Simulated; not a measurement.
All numbers below come from DFT PBE, scalar-relativistic, plane waves, PAW. All cells share a 420 eV cutoff and Γ-centred k meshes spaced at most about 0.3 Å⁻¹ (about 0.25 or finer for metals, 2π included). No spin polarisation.

Temperature and zero-point effects are left out.

Task: Order these relaxed structures of In7W by energy, lowest first, with the energy over the lowest of them.
A.

```
CELL_PARAMETERS angstrom
3.14318 0.00000 0.00000
0.00000 3.14318 0.00000
0.00000 0.00000 19.97019
ATOMIC_POSITIONS crystal
In 0.50000 0.50000 0.09885
In 0.50000 0.50000 0.90115
In 0.00000 0.00000 0.76977
In 0.50000 0.50000 0.63445
In 0.00000 0.00000 0.23023
In 0.50000 0.50000 0.36555
In 0.00000 0.00000 0.50000
W 0.00000 0.00000 0.00000
```

B.

```
CELL_PARAMETERS angstrom
3.29000 0.00000 0.00000
0.00000 3.29000 0.00000
0.00000 0.00000 37.79390
ATOMIC_POSITIONS crystal
In 0.50000 0.00000 0.53326
In 0.00000 0.50000 0.46674
In 0.50000 0.00000 0.40068
In 0.00000 0.50000 0.73147
In 0.50000 0.00000 0.66525
In 0.00000 0.50000 0.86596
In 0.50000 0.00000 0.79733
In 0.00000 0.50000 0.06729
In 0.50000 0.00000 0.93271
In 0.50000 0.00000 0.13404
In 0.00000 0.50000 0.20267
In 0.50000 0.00000 0.26854
In 0.00000 0.50000 0.33475
In 0.00000 0.50000 0.59932
W 0.00000 0.50000 0.98296
W 0.50000 0.00000 0.01704
```

C.

```
CELL_PARAMETERS angstrom
6.31927 0.00000 0.00000
-3.15964 5.47265 0.00000
0.00000 0.00000 5.40414
ATOMIC_POSITIONS crystal
In 0.99809 0.49905 0.00000
In 0.50095 0.49905 0.00000
In 0.50095 0.00191 0.00000
In 0.16116 0.32232 0.50000
In 0.16116 0.83884 0.50000
In 0.67768 0.83884 0.50000
In 0.66667 0.33333 0.50000
W 0.00000 0.00000 0.00000
```

Result: B (0 meV/atom), A (171 meV/atom), C (290 meV/atom). Forms: B P4/nmm; A P4/mmm; C P-6m2. Counting all near atoms (those within 1.25 times the shortest distance at each site; a plus sign parts nearer from farther groups; a slash parts the counts of unlike sites): B has In 12/13, W 4+9; A has In 12/4+8, W 12; C has In 12, W 12. All come from invented guesses. Even the lowest of the cells shown lies +0.11 eV/atom against the elements.

These runs have no spin–orbit coupling, which can matter for W. Cells relaxed within their symmetry can be saddle points. Some candidate types were left out of the draw beforehand, so a known form may be missing.
